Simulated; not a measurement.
All numbers below come from DFT PBE, scalar-relativistic, plane waves, PAW. All cells share a 420 eV cutoff and Γ-centred k meshes spaced about 0.3 Å⁻¹ or finer (0.25 for metals, 2π included). No spin polarisation.

Temperature and zero-point effects are left out.

Two forms of Al3Ru4 were relaxed alike.

A.

Space group P-3m1 (No. 164). a = 2.830 Å, b = 2.830 Å, c = 14.160 Å, α = 90.00°, β = 90.00°, γ = 120.00°
| atom | site | symmetry | x | y | z |
| --- | --- | --- | --- | --- | --- |
| Al | 2c | 3m. | 0.0000 | 0.0000 | 0.2175 |
| Al | 1b | -3m. | 0.0000 | 0.0000 | 0.5000 |
| Ru | 2d | 3m. | 0.3333 | 0.6667 | 0.3581 |
| Ru | 2d | 3m. | 0.6667 | 0.3333 | 0.9264 |

B.

Space group R-3m:H (No. 166). a = 4.216 Å, b = 4.216 Å, c = 18.731 Å, α = 90.00°, β = 90.00°, γ = 120.00°
| atom | site | symmetry | x | y | z |
| --- | --- | --- | --- | --- | --- |
| Al | 6c | 3m | 0.6667 | 0.3333 | 0.7582 |
| Al | 3a | -3m | 0.0000 | 0.0000 | 0.0000 |
| Ru | 6c | 3m | 0.0000 | 0.0000 | 0.7172 |
| Ru | 6c | 3m | 0.3333 | 0.6667 | 0.8072 |

Task: Which form is favoured at zero pressure, and by what margin per atom?

Result: B is lower, by 103 meV/atom. A has space group P-3m1 (No. 164), 14.0 Å³/atom and no gap on its mesh; B has Al and Ru ordered on bcc sites, space group R-3m (No. 166), 13.7 Å³/atom and no gap. Counting all near atoms (those within 1.25 times the shortest distance at each site; a plus sign parts nearer from farther groups; a slash parts the counts of unlike sites), A has Al 12, Ru 12 and B has Al 14/8+6, Ru 8+6. In A, Al on a site of symmetry 3m has 6 Ru at 2.58–2.61 Å and 6 Al at 2.83 Å; around Al on a site of symmetry -3m lie 6 Ru at 2.59 Å and 6 Al at 2.83 Å; around Ru on its first site lie 6 Al at 2.58–2.59 Å and 6 Ru at 2.83 Å; 1 more site not described. In B, Al on a site of symmetry 3m has 7 Ru at 2.55–2.66 Å, 4 Al at 2.82–2.98 Å and 3 Ru at 3.09 Å; around Al on a site of symmetry -3m lie 8 Ru at 2.61–2.63 Å and 6 Al at 2.98 Å; Ru on its first site is surrounded by 7 Al at 2.55–2.66 Å, 1 Ru at 2.67 Å and 6 Ru at 2.96–3.08 Å; 1 more site not described. Both come from trial cells of a structure search, whose lowest cell (I4/mmm, 13.6 Å³/atom) lies 83 meV/atom below the lower of the two.

Trial moments fell under 0.15 μB along the way in P-3m1 and R-3m; another start might hold them. With atoms moved at random, B came back. A had no clear such test and can be a saddle point. Some types were kept out of the candidates beforehand, so the set may lack a known form.

Wall time of the runs with 7 atoms in the input, where recorded: PBE single point (2 runs), 13 to 25 s each; PBE cell relaxation (3 runs), 53 s to 4.2 min each. They ran on one thread of Arm Neoverse V2. Launch command: `dft run input.yaml --threads 1 --pin off --max-ram 2560MiB --backend cpu --events-out ev --progress --plain --runs-dir out`. Each time covers all that its run computed. The hosts were shared, and the program was a development build.
